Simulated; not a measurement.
## Notes on CaAlGe

```yaml
crystal:
  lattice:
    - [7.58127, -0.00082, 0.00747]
    - [-0.00048, 4.47667, 0.02431]
    - [0.00833, 0.04571, 8.45478]
  atoms:
    - { symbol: Ca, position: [0.04409, 0.20413, 0.68469] }
    - { symbol: Ca, position: [0.46712, 0.70342, 0.15650] }
    - { symbol: Ca, position: [0.52330, 0.25567, 0.81755] }
    - { symbol: Ca, position: [0.98641, 0.72744, 0.33092] }
    - { symbol: Ge, position: [0.25633, 0.23256, 0.38349] }
    - { symbol: Ge, position: [0.21963, 0.74061, 0.88574] }
    - { symbol: Al, position: [0.77617, 0.24527, 0.11968] }
    - { symbol: Ge, position: [0.70705, 0.78705, 0.60010] }
    - { symbol: Al, position: [0.11279, 0.23879, 0.08118] }
    - { symbol: Ge, position: [0.34585, 0.77160, 0.56075] }
    - { symbol: Al, position: [0.65989, 0.23603, 0.40891] }
    - { symbol: Al, position: [0.85426, 0.73123, 0.92253] }
```

Level: PBE, no spin polarisation; 420 eV; 3×4×2 (shifted by 0.5, 0.5, 0 steps) mesh; fermi-dirac occupations (width 0.1 eV); the program, fixed geometry.

(1) Describe some of the short contacts.

(2) What is the formation energy?

(3) Is the cell too large or too small?

(4) Metal or insulator?

Origin: a cell with a point defect, so it need not be a known compound. Caveats: the k mesh is coarse if the cell is a metal.

## Answers

(1) Ge–Ge at 2.63 Å: least valence density 0.34 e/Å³ and ELF 0.56 there. Ca–Ge at 2.97 Å: least valence density 0.16 e/Å³ and ELF 0.13 there. Al–Al at 2.57 Å is left out, since its least density falls inside a PAW sphere. Ge–Al at 2.59 Å is left out, since its least density falls inside a PAW sphere. These are pseudo-fields; inside the PAW spheres they differ from the all-electron ones.

(2) -0.30 eV an atom against the elements' usual phases (free molecules for gases, crystals otherwise, with no correction for O₂ or N₂), so it is bound against them; other compounds may still compete. Relaxing would lower it.

(3) The pressure is -1.8 GPa (compression positive), so with the atoms held at these fractions the cell would first shrink; the forces are large, so a full relaxation may end otherwise. The principal stresses -3.3, -2.4, 0.1 GPa differ, so its shape would change too.

(4) It is a metal, with about 5.3 states/eV a cell as the mean within 0.25 eV of the Fermi level.

The run behind this (12 atoms in its input) took 2.1 min on 2 threads (processor not recorded). The program was a development build.
